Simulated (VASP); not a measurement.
## VASP 6.6.1 run: K2S

INCAR

```
ISIF = 2
SIGMA = 0.02
ISPIN = 2
ADDGRID = .TRUE.
LCHARG = .FALSE.
MAXMIX = 5
LREAL = .FALSE.
ENCUT = 520
NBANDS = 19
EDIFF = 1E-7
LWAVE = .FALSE.
PREC = Accurate
NELM = 66
MAGMOM = -3 3 -3
ISMEAR = -1
IBRION = -1
LASPH = .TRUE.
NSW = 0
GGA = PE
```

KPOINTS

```
KPOINTS created by Atomic Simulation Environment
0
Gamma
6 6 6
0 0 0
```

POSCAR

```
S  K
 1.0000000000000000
    -0.0277706764000000    3.7027568515999998    3.7027568515999998
     3.7027568515999998   -0.0277706764000000    3.7027568515999998
     3.6749861751999999    3.6749861751999999    0.0000000000000000
 S   K
   1   2
Cartesian
 -0.0000000000000000 -0.0000000000000000 -0.0000000000000000
  1.8374930876000000  1.8374930876000000  1.8615547357713200
  5.5124792627999994  5.5124792628000003  5.5439589674286802
```

The recommended PBE PAW datasets give the neutral cell 24 valence electrons.

Command

```
mpirun -np 1 vasp_std
```

Question: How does this run end, and what does it give?

Answer: It converged. Results: pressure 0.5 GPa; magnetic moment of the cell 0.00 μB.

OSZICAR

```
N       E                     dE             d eps       ncg     rms          rms(c)
DAV:   1     0.162726413747E+03    0.16273E+03   -0.10621E+04  3496   0.106E+03
DAV:   2     0.776466073124E+01   -0.15496E+03   -0.15028E+03  3926   0.307E+02
DAV:   3    -0.476613275662E+01   -0.12531E+02   -0.12488E+02  6156   0.673E+01
DAV:   4    -0.508156094832E+01   -0.31543E+00   -0.31523E+00  5080   0.101E+01
DAV:   5    -0.509447898460E+01   -0.12918E-01   -0.12917E-01  5470   0.134E+00    0.205E+01
DAV:   6    -0.874825295522E+01   -0.36538E+01   -0.71192E+00  4396   0.156E+01    0.809E+00
DAV:   7    -0.939416428812E+01   -0.64591E+00   -0.19741E+00  4120   0.909E+00    0.498E+00
DAV:   8    -0.940019659729E+01   -0.60323E-02   -0.12714E-01  4947   0.176E+00    0.280E+00
DAV:   9    -0.940224597104E+01   -0.20494E-02   -0.29988E-02  4209   0.123E+00    0.845E-01
DAV:  10    -0.941081921765E+01   -0.85732E-02   -0.10433E-02  4192   0.686E-01    0.443E-01
DAV:  11    -0.941293999699E+01   -0.21208E-02   -0.12588E-03  4567   0.185E-01    0.285E-01
DAV:  12    -0.941471447418E+01   -0.17745E-02   -0.87781E-04  3937   0.141E-01    0.179E-01
DAV:  13    -0.941598846361E+01   -0.12740E-02   -0.15496E-03  3796   0.144E-01    0.265E-02
DAV:  14    -0.941606919618E+01   -0.80733E-04   -0.61305E-05  5376   0.318E-02    0.189E-02
DAV:  15    -0.941615314207E+01   -0.83946E-04   -0.13224E-04  3811   0.366E-02    0.731E-03
DAV:  16    -0.941615655004E+01   -0.34080E-05   -0.36765E-06  4576   0.819E-03    0.522E-03
DAV:  17    -0.941615870162E+01   -0.21516E-05   -0.10881E-06  3299   0.425E-03    0.279E-03
DAV:  18    -0.941616060975E+01   -0.19081E-05   -0.19494E-06  3785   0.435E-03    0.849E-04
DAV:  19    -0.941616093028E+01   -0.32054E-06   -0.26968E-07  3559   0.171E-03    0.501E-04
DAV:  20    -0.941616109069E+01   -0.16041E-06   -0.40736E-07  3105   0.206E-03    0.555E-04
DAV:  21    -0.941616108650E+01    0.41885E-08   -0.10981E-08  3775   0.774E-04
   1 F= -.94161611E+01 E0= -.94161611E+01  d E =-.173430E-10  mag=    -0.0000
```

Standard output (part)

```
POSCAR found type information on POSCAR S K
 POSCAR found :  2 types and       3 ions
 LDA part: xc-table for (Slater+PW92), standard interpolation
 POSCAR, INCAR and KPOINTS ok, starting setup
 WAVECAR not read
 entering main loop
```

On sound settings PBE gives a gap of 2.37 eV on its mesh and a pressure of 0.5 GPa for the intended cell.

Cost: the VASP run behind this (3 atoms in its input) needed 4.4 min (wall time) on one MPI rank of Intel Xeon Platinum 8488C. The host was shared with other jobs.
